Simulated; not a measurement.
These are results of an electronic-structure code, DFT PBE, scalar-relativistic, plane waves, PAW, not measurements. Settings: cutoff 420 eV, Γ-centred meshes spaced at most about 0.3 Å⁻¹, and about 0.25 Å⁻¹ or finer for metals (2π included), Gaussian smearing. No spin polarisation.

Each guess is relaxed in cell and atoms at zero pressure, on a coarse mesh first where it starts far from rest and then on a converged one. The steps can't lower the symmetry of the start, but it can rise. Energies are static (0 K, no zero-point motion).

Two unrelaxed guesses for InGaTe3:

A.

```
CELL_PARAMETERS angstrom
5.20755 0.00000 0.00000
0.00000 5.20755 0.00000
0.00000 0.00000 5.20755
ATOMIC_POSITIONS crystal
In 0.00000 0.00000 0.00000
Ga 0.50000 0.50000 0.50000
Te 0.50000 0.00000 0.00000
Te 0.00000 0.50000 0.00000
Te 0.00000 0.00000 0.50000
```

B.

```
CELL_PARAMETERS angstrom
3.30981 1.91092 4.53558
-3.30981 1.91092 4.53558
0.00000 -3.82184 4.53558
ATOMIC_POSITIONS crystal
In 0.50000 0.50000 0.50000
Ga 0.00000 0.00000 0.00000
Te 0.50000 0.50000 0.00000
Te 0.00000 0.50000 0.50000
Te 0.50000 0.00000 0.50000
```

Question: Do they relax into the same structure? If not, which is lower?

Answer: No. B ends lower, by 204 meV/atom. A: Pm-3m at 28.2 Å³/atom → Pm-3m (cubic perovskite type) at 37.7 Å³/atom; B: R-3m at 34.4 Å³/atom → R-3m at 38.0 Å³/atom. Counting Te atoms around Ga and In (those within 1.25 times the shortest such distance or 1.15 times the sum of covalent radii; the shortest distance is added where it is long for a bond), the end of A has In 6, Ga 12 from 4.1 Å and the end of B has In 6, Ga 6 from 3.4 Å. End of A. Conventional cell: a = 5.734 Å. In is surrounded by 6 Te at 2.87 Å; around Ga lie 12 Te at 4.05 Å (long contacts); around Te lie 2 In at 2.87 Å, 4 Ga at 4.05 Å and 8 Te at 4.05 Å. End of B. Conventional cell: a = 6.705 Å, c = 14.625 Å. In is surrounded by 6 Te at 3.11 Å; around Ga lie 6 Te at 3.35 Å; around Te lie 2 In at 3.11 Å, 4 Te at 3.35 Å and 2 Ga at 3.35 Å.

Ends held by symmetry can be saddle points. Even the lowest of the cells shown lies +0.12 eV/atom against the elements. Spin–orbit coupling, which can matter for Te, is left out. Some candidate types were left out of the draw beforehand, so a known form may be missing.
